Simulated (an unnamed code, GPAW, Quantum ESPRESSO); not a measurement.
# Simulated XPS, UPS and emission spectra of BN, part 5 of 8

What would valence photoemission of BN look like, and what sets its shape?

unnamed code, Quantum ESPRESSO 7.5 and GPAW 26.7.0; DFT, PBE, plane-wave PAW, default files, scalar-relativistic (the session's first sound run).

So far, pressure (GPa): step 2 (self-consistent run, DOS and bands, PBE) 7.98; step 3 (with PBEsol) 1.95; step 4 (a coarser DOS mesh, PBE) 7.98; step 5 (another volume, PBE) -6.66; step 6 (Quantum ESPRESSO: self-consistent run) 7.82.

The database entry behind the starting cell has ideal inner coordinates that were not refined, so it need not match the best structure at ambient conditions.

## 7. Quantum ESPRESSO: denser mesh

Level of this step: DFT, PBE, plane waves, ultrasoft GBRV pseudopotentials, scalar-relativistic (Quantum ESPRESSO).

The levels for the density of states are solved on the fixed potential, without another SCF cycle.

nscf.in reads:

```
&control
  calculation = 'nscf'
  prefix = 'pes'
  outdir = './tmp'
  pseudo_dir = './pp'
  verbosity = 'high'
/
&system
  ibrav = 0
  nat = 4
  ntyp = 2
  ecutwfc = 40.0
  ecutrho = 200.0
  occupations = 'smearing'
  nbnd = 20
  smearing = 'fd'
  degauss = 0.00147
/
&electrons
  conv_thr = 4e-09
  mixing_beta = 0.5
  electron_maxstep = 120
  diago_full_acc = .true.
/
ATOMIC_SPECIES
N 14.0070 n_pbe_v1.2.uspp.F.UPF
B 10.8100 b_pbe_v1.4.uspp.F.UPF
CELL_PARAMETERS angstrom
 2.536000000 0.000000000 0.000000000
 -1.268000000 2.196240424 0.000000000
 0.000000000 0.000000000 4.199000000
ATOMIC_POSITIONS crystal
N 0.333333333 0.666666667 0.875000000
N 0.666666667 0.333333333 0.375000000
B 0.333333333 0.666666667 0.500000000
B 0.666666667 0.333333333 0.000000000
K_POINTS automatic
18 18 10 0 0 0
```

Command:

```bash
$ OMP_NUM_THREADS=1 mpirun -n 2 pw.x -nk 2 -in nscf.in > nscf.out
```

The log of the run:

```text
[banner, memory and clock lines left out]
Program PWSCF v.7.5 starts

          URL

     Atomic positions and unit cell read from directory:
     ./tmp/pes.save/

     Message from routine setup:
     using ibrav=0 with symmetry is DISCOURAGED, use correct ibrav instead

     G-vector sticks info

     bravais-lattice index     =            0
     lattice parameter (alat)  =       4.7923  a.u.
     unit-cell volume          =     157.8235 (a.u.)^3
     number of atoms/cell      =            4
     number of atomic types    =            2
     number of electrons       =        16.00
     number of Kohn-Sham states=           20
     kinetic-energy cutoff     =      40.0000  Ry
     charge density cutoff     =     200.0000  Ry
     Exchange-correlation=  SLA  PW   PBX  PBC
                           (   1   4   3   4   0   0   0)

     celldm(1)=   4.792345  celldm(2)=   0.000000  celldm(3)=   0.000000
     celldm(4)=   0.000000  celldm(5)=   0.000000  celldm(6)=   0.000000

     crystal axes: (cart. coord. in units of alat)
               a(1) = (   1.000000   0.000000   0.000000 )
               a(2) = (  -0.500000   0.866025   0.000000 )
               a(3) = (   0.000000   0.000000   1.655757 )

     reciprocal axes: (cart. coord. in units 2 pi/alat)
               b(1) = (  1.000000  0.577350 -0.000000 )
               b(2) = (  0.000000  1.154701  0.000000 )
               b(3) = (  0.000000 -0.000000  0.603953 )

     PseudoPot. # 1 for N  read from file:
     ./pp/n_pbe_v1.2.uspp.F.UPF
     Pseudo is Ultrasoft + core correction, Zval =  5.0
     Generated by new atomic code, or converted to UPF format
     Using radial grid of  729 points,  4 beta functions with:
                l(1) =   0
                l(2) =   0
                l(3) =   1
                l(4) =   1
     Q(r) pseudized with  8 coefficients,  rinner =    0.900   0.900   0.900

     PseudoPot. # 2 for B  read from file:
     ./pp/b_pbe_v1.4.uspp.F.UPF
     Pseudo is Ultrasoft + core correction, Zval =  3.0
     Generated by new atomic code, or converted to UPF format
     Using radial grid of  781 points,  4 beta functions with:
                l(1) =   0
                l(2) =   0
                l(3) =   1
                l(4) =   1
     Q(r) pseudized with  8 coefficients,  rinner =    1.100   1.100   1.100

     atomic species   valence    mass     pseudopotential
     N                 5.00    14.00700     N ( 1.00)
     B                 3.00    10.81000     B ( 1.00)

     12 Sym. Ops. (no inversion) found ( 6 have fractional translation)

                                    s                        frac. trans.

      isym =  1     identity

 cryst.   s( 1) = (     1          0          0      )
                  (     0          1          0      )
                  (     0          0          1      )

 cart.    s( 1) = (  1.0000000  0.0000000  0.0000000 )
                  (  0.0000000  1.0000000  0.0000000 )
                  (  0.0000000  0.0000000  1.0000000 )

      isym =  2     180 deg rotation - cart. axis [0,0,1]

 cryst.   s( 2) = (    -1          0          0      )    f =( -0.0000000 )
                  (     0         -1          0      )       (  0.0000000 )
                  (     0          0          1      )       (  0.5000000 )

 cart.    s( 2) = ( -1.0000000 -0.0000000  0.0000000 )    f =( -0.0000000 )
                  (  0.0000000 -1.0000000  0.0000000 )       (  0.0000000 )
                  (  0.0000000  0.0000000  1.0000000 )       (  0.8278785 )

      isym =  3      60 deg rotation - cryst. axis [0,0,1]

 cryst.   s( 3) = (     1          1          0      )    f =(  0.0000000 )
                  (    -1          0          0      )       (  0.0000000 )
                  (     0          0          1      )       (  0.5000000 )

 cart.    s( 3) = (  0.5000000 -0.8660254  0.0000000 )    f =(  0.0000000 )
                  (  0.8660254  0.5000000  0.0000000 )       (  0.0000000 )
                  (  0.0000000  0.0000000  1.0000000 )       (  0.8278785 )

      isym =  4      60 deg rotation - cryst. axis [0,0,-1]

 cryst.   s( 4) = (     0         -1          0      )    f =( -0.0000000 )
                  (     1          1          0      )       ( -0.0000000 )
                  (     0          0          1      )       (  0.5000000 )

 cart.    s( 4) = (  0.5000000  0.8660254  0.0000000 )    f =(  0.0000000 )
                  ( -0.8660254  0.5000000  0.0000000 )       ( -0.0000000 )
                  (  0.0000000  0.0000000  1.0000000 )       (  0.8278785 )

      isym =  5     120 deg rotation - cryst. axis [0,0,1]

 cryst.   s( 5) = (     0          1          0      )
                  (    -1         -1          0      )
                  (     0          0          1      )

 cart.    s( 5) = ( -0.5000000 -0.8660254  0.0000000 )
                  (  0.8660254 -0.5000000  0.0000000 )
                  (  0.0000000  0.0000000  1.0000000 )

      isym =  6     120 deg rotation - cryst. axis [0,0,-1]

 cryst.   s( 6) = (    -1         -1          0      )
                  (     1          0          0      )
                  (     0          0          1      )

 cart.    s( 6) = ( -0.5000000  0.8660254  0.0000000 )
                  ( -0.8660254 -0.5000000  0.0000000 )
                  (  0.0000000  0.0000000  1.0000000 )

      isym =  7     inv. 180 deg rotation - cart. axis [0,1,0]

 cryst.   s( 7) = (     1          0          0      )    f =(  0.0000000 )
                  (    -1         -1          0      )       (  0.0000000 )
                  (     0          0          1      )       (  0.5000000 )

 cart.    s( 7) = (  1.0000000  0.0000000  0.0000000 )    f =(  0.0000000 )
                  (  0.0000000 -1.0000000  0.0000000 )       (  0.0000000 )
                  (  0.0000000  0.0000000  1.0000000 )       (  0.8278785 )

      isym =  8     inv. 180 deg rotation - cart. axis [1,0,0]

 cryst.   s( 8) = (    -1          0          0      )
                  (     1          1          0      )
                  (     0          0          1      )

 cart.    s( 8) = ( -1.0000000 -0.0000000  0.0000000 )
                  (  0.0000000  1.0000000  0.0000000 )
                  (  0.0000000  0.0000000  1.0000000 )

      isym =  9     inv. 180 deg rotation - cryst. axis [1,-1,0]

 cryst.   s( 9) = (     0          1          0      )    f =( -0.0000000 )
                  (     1          0          0      )       (  0.0000000 )
                  (     0          0          1      )       (  0.5000000 )

 cart.    s( 9) = ( -0.5000000  0.8660254  0.0000000 )    f =( -0.0000000 )
                  (  0.8660254  0.5000000  0.0000000 )       (  0.0000000 )
[...]
-9.0274  -4.8329   0.4706   9.3401   9.3401  11.2287  11.4770  11.4770
    19.9205  19.9205  20.1089  21.1934  22.4790  23.4720  23.4720  27.8375
    33.1442  33.1442  33.3118  35.8847

     occupation numbers
     1.0000   1.0000   1.0000   1.0000   1.0000   1.0000   1.0000   1.0000
     0.0000   0.0000   0.0000   0.0000   0.0000   0.0000   0.0000   0.0000
     0.0000   0.0000   0.0000   0.0000

          k = 0.0000 0.0000 0.0604 (   682 PWs)   bands (ev):

    -8.9670  -5.0617   0.8067   9.3830   9.3830  10.8845  11.4113  11.4113
    19.9937  19.9937  20.2669  21.1899  22.5512  23.3553  23.3553  27.6761
    33.3382  33.3382  33.4649  35.8592

     occupation numbers
     1.0000   1.0000   1.0000   1.0000   1.0000   1.0000   1.0000   1.0000
     0.0000   0.0000   0.0000   0.0000   0.0000   0.0000   0.0000   0.0000
     0.0000   0.0000   0.0000   0.0000

          k = 0.0000 0.0000 0.1208 (   670 PWs)   bands (ev):

    -8.7867  -5.6150   1.6793   9.5093   9.5093   9.9649  11.2259  11.2259
    20.2065  20.2065  20.6045  21.1800  22.8111  23.0316  23.0316  27.2237
    33.8629  33.9086  33.9086  35.7784

     occupation numbers
     1.0000   1.0000   1.0000   1.0000   1.0000   1.0000   1.0000   1.0000
     0.0000   0.0000   0.0000   0.0000   0.0000   0.0000   0.0000   0.0000
     0.0000   0.0000   0.0000   0.0000

          k = 0.0000 0.0000 0.1812 (   670 PWs)   bands (ev):

    -8.4887  -6.2869   2.8738   8.6885   9.7123   9.7123  10.9518  10.9518
    20.5421  20.5421  20.8881  21.1645  22.5656  22.5656  23.3267  26.5558
    34.3563  34.8256  34.8256  35.6373

     occupation numbers
     1.0000   1.0000   1.0000   1.0000   1.0000   1.0000   1.0000   1.0000
     0.0000   0.0000   0.0000   0.0000   0.0000   0.0000   0.0000   0.0000
     0.0000   0.0000   0.0000   0.0000

          k = 0.0000 0.0000 0.2416 (   664 PWs)   bands (ev):

[...]
34.8067  35.4343  36.0384  36.0384

     occupation numbers
[...]
0.0000   0.0000   0.0000   0.0000

          k = 0.0000 0.0000-0.3020 (   664 PWs)   bands (ev):

[...]
35.1629  35.1629  37.4569  37.4569

     occupation numbers
[...]
0.0000   0.0000   0.0000   0.0000

          k = 0.0000 0.0642 0.0000 (   679 PWs)   bands (ev):

[...]
31.5487  32.9482  34.6217  35.3244

     occupation numbers
[...]
0.0000   0.0000   0.0000   0.0000

          k = 0.0000 0.0642 0.0604 (   681 PWs)   bands (ev):

[...]
31.7646  33.1440  34.7289  35.3808

     occupation numbers
[...]
0.0000   0.0000   0.0000   0.0000

          k = 0.0000 0.0642 0.1208 (   673 PWs)   bands (ev):

[...]
occupation numbers
[...]
k = 0.0000 0.0642 0.1812 (   669 PWs)   bands (ev):

[...]
occupation numbers
[...]
k = 0.0000 0.0642 0.2416 (   669 PWs)   bands (ev):

[...]
occupation numbers
[...]
k = 0.0000 0.0642-0.3020 (   668 PWs)   bands (ev):

[...]
occupation numbers
[...]
k = 0.0000 0.1283 0.0000 (   675 PWs)   bands (ev):

[...]
occupation numbers
[...]
k = 0.0000 0.1283 0.0604 (   677 PWs)   bands (ev):

[...]
occupation numbers
[...]
k = 0.0000 0.1283 0.1208 (   670 PWs)   bands (ev):

[...]
occupation numbers
[...]
k = 0.0000 0.1283 0.1812 (   673 PWs)   bands (ev):

[...]
occupation numbers
[...]
k = 0.0000 0.1283 0.2416 (   671 PWs)   bands (ev):

[...]
k = 0.0000 0.1283-0.3020 (   666 PWs)   bands (ev):

[...]
k = 0.0000 0.1925 0.0000 (   667 PWs)   bands (ev):

[...]
k = 0.0000 0.1925-0.3020 (   666 PWs)   bands (ev):

[...]
k = 0.0000 0.2566-0.3020 (   660 PWs)   bands (ev):

[...]
k = 0.0000 0.3208-0.3020 (   674 PWs)   bands (ev):

[...]
k = 0.0000 0.3849-0.3020 (   678 PWs)   bands (ev):

[...]
k = 0.0000 0.4491-0.3020 (   678 PWs)   bands (ev):

[...]
k = 0.0000 0.5132-0.3020 (   678 PWs)   bands (ev):

[...]
k = 0.0000-0.5774 0.0000 (   668 PWs)   bands (ev):

[...]
k = 0.0000-0.5774 0.0604 (   678 PWs)   bands (ev):

[...]
k = 0.0000-0.5774 0.1208 (   688 PWs)   bands (ev):

[...]
k = 0.0000-0.5774 0.1812 (   682 PWs)   bands (ev):

[...]
k = 0.0000-0.5774 0.2416 (   678 PWs)   bands (ev):

[...]
k = 0.0000-0.5774-0.3020 (   668 PWs)   bands (ev):

[...]
k = 0.0556 0.0962-0.3020 (   670 PWs)   bands (ev):

[...]
k = 0.0556 0.1604-0.3020 (   664 PWs)   bands (ev):

[...]
k = 0.0556 0.2245-0.3020 (   666 PWs)   bands (ev):

[...]
k = 0.0556 0.2887-0.3020 (   672 PWs)   bands (ev):

[...]
k = 0.0556 0.3528-0.3020 (   682 PWs)   bands (ev):

[...]
k = 0.0556 0.4170-0.3020 (   678 PWs)   bands (ev):

[...]
k = 0.0556 0.4811-0.3020 (   680 PWs)   bands (ev):

[...]
k = 0.0556 0.5453-0.3020 (   676 PWs)   bands (ev):

[...]
k = 0.1111 0.1925-0.3020 (   670 PWs)   bands (ev):

[...]
k = 0.1111 0.2566-0.3020 (   666 PWs)   bands (ev):

[...]
k = 0.1111 0.3208 0.2416 (   677 PWs)   bands (ev):

[...]
k = 0.1111 0.3208-0.3020 (   680 PWs)   bands (ev):

[...]
k = 0.1111 0.3849 0.0000 (   665 PWs)   bands (ev):

[...]
occupation numbers
[...]
k = 0.1111 0.3849 0.0604 (   667 PWs)   bands (ev):

[...]
occupation numbers
[...]
k = 0.1111 0.3849 0.1208 (   674 PWs)   bands (ev):

[...]
occupation numbers
[...]
k = 0.1111 0.3849 0.1812 (   675 PWs)   bands (ev):

[...]
occupation numbers
[...]
0.0000   0.0000   0.0000   0.0000

          k = 0.1111 0.3849 0.2416 (   679 PWs)   bands (ev):

[...]
31.4381  32.5249  36.2108  37.2188

     occupation numbers
[...]
0.0000   0.0000   0.0000   0.0000

          k = 0.1111 0.3849-0.3020 (   682 PWs)   bands (ev):

[...]
32.1097  32.1097  36.7237  36.7237

     occupation numbers
[...]
0.0000   0.0000   0.0000   0.0000   0.0000   0.0000   0.0000   0.0000
     0.0000   0.0000   0.0000   0.0000

          k = 0.1111 0.4491 0.0000 (   675 PWs)   bands (ev):

    -5.7984  -3.1947   2.5322   3.6166   4.7341   6.0800   7.9993   8.8145
    18.9278  19.9045  22.4067  23.8631  24.4762  26.8164  27.5020  28.2573
    30.0484  32.2430  35.6773  36.1988

     occupation numbers
     1.0000   1.0000   1.0000   1.0000   1.0000   1.0000   1.0000   1.0000
     0.0000   0.0000   0.0000   0.0000   0.0000   0.0000   0.0000   0.0000
     0.0000   0.0000   0.0000   0.0000

          k = 0.1111 0.4491 0.0604 (   675 PWs)   bands (ev):

    -5.7498  -3.2783   2.3449   3.9340   4.6583   6.0723   8.1356   8.7289
    18.9430  19.9291  22.1525  23.7371  24.8316  26.0847  27.9185  28.2110
    30.1930  32.4357  35.6635  36.3619

     occupation numbers
     1.0000   1.0000   1.0000   1.0000   1.0000   1.0000   1.0000   1.0000
     0.0000
```

(Part 5 of 8 ends here.)

[Logs are printed without paths, hosts, clocks, repeated set-up lines and the standing remarks that a program may print on its own settings, such as how far it seeks lower states.]

[Hosts, paths, dates, database ids (printed as entryN), source tags and the programs' standing remarks are cut or masked in the printed files.]

[Maps of the electrostatic potential energy from the unnamed code leave out the sawtooth potential of an applied field or a dipole correction, so their vacuum need not be flat; work functions include it.]

[Peak lists hold at most the 14 tallest peaks of each spectrum; further lines can be left out.]
